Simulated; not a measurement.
Computed with DFT PBE, scalar-relativistic, plane waves, PAW. All cells share a 420 eV cutoff and Γ-centred k meshes spaced about 0.3 Å⁻¹ or finer (0.25 for metals, 2π included). No spin polarisation.

Relaxed structures of LuIn2BrO2, with energies over the first row. Coordination counts Br or O atoms around In and Lu (for each partner element, those within 1.25 times its shortest distance or 1.15 times the sum of covalent radii, where it is the nearest in units of that sum or under 1.3; a plus sign parts groups by distance over the sum of covalent radii; the shortest distance is added where it exceeds 1.18 times the sum of covalent radii; a slash parts the counts of unlike sites).

```json
{"#": "1", "form": "P4mm", "sites": "Lu 1b; In 1b, 1a; Br 1a; O 2c", "V (Å³/atom)": "22.2", "coordination": "Lu 4+4, In 4/4 from 3.8 Å", "ΔE (meV/atom)": "0"}
{"#": "2", "form": "P-3m1", "sites": "Lu 1b; In 2d; Br 1a; O 2d", "V (Å³/atom)": "20.0", "coordination": "Lu 6, In 3 from 3.2 Å", "ΔE (meV/atom)": "74"}
{"#": "3", "form": "P4/mmm", "sites": "Lu 1c; In 2g; Br 1d; O 2f", "V (Å³/atom)": "21.1", "coordination": "Lu 4+2, In 4 from 2.8 Å", "ΔE (meV/atom)": "135"}
```

A further structure, relaxed alike:

```cif
data_structure
_symmetry_space_group_name_H-M 'R3m:H'
_symmetry_Int_Tables_number 160
_cell_length_a 3.6858
_cell_length_b 3.6858
_cell_length_c 38.0848
_cell_angle_alpha 90.000
_cell_angle_beta 90.000
_cell_angle_gamma 120.000
_cell_volume 448.08
loop_
_atom_site_label
_atom_site_type_symbol
_atom_site_symmetry_multiplicity
_atom_site_Wyckoff_symbol
_atom_site_fract_x
_atom_site_fract_y
_atom_site_fract_z
_atom_site_occupancy
Lu1 Lu 3 a 0.33333 0.66667 0.28533 1
In1 In 3 a 0.66667 0.33333 0.19838 1
In2 In 3 a 0.33333 0.66667 0.05154 1
Br1 Br 3 a 0.00000 0.00000 0.10272 1
O1 O 3 a 0.66667 0.33333 0.29624 1
O2 O 3 a 0.33333 0.66667 0.23245 1
```

**Question.** Where does it fall in the ranking, and at what energy?

**Answer.** It falls between rows 2 and 3, 98 meV/atom above row 1, with space group R3m (No. 160) and 24.9 Å³/atom. The shortest distance is 2.01 Å (Lu–O) in this cell and 2.17 Å (Lu–O) in row 1. Around Lu lie 1 O at 2.01 Å and 3 O at 2.17 Å; In on its first site has 3 O at 2.49 Å; Br is surrounded by 3 In at 2.89 Å; O on its first site is surrounded by 3 Lu at 2.17 Å; 2 more sites not described.

Weakly bound directions are ill-defined at this level, which has no dispersion term (R3m), and this can change margins and order among such cells. Row 1 has imaginary phonons (to 38i cm⁻¹), so it is a saddle point at this level. Other cells relaxed within their symmetry can be saddle points.

Wall time of the runs, where recorded: PBE cell relaxation (4 runs, 6 atoms), 2 to 27 min each on one thread; PBE phonon run, 31 min on 3 threads. They ran on Intel Xeon at 2.7 GHz. Launch command of the longest: `dft run input.yaml --threads 3 --pin off --max-ram 7680MiB --backend cpu --events-out ev --progress --plain --runs-dir out`. The times give a sense of scale, and aren't a controlled comparison. The hosts were shared, and the program was a development build.
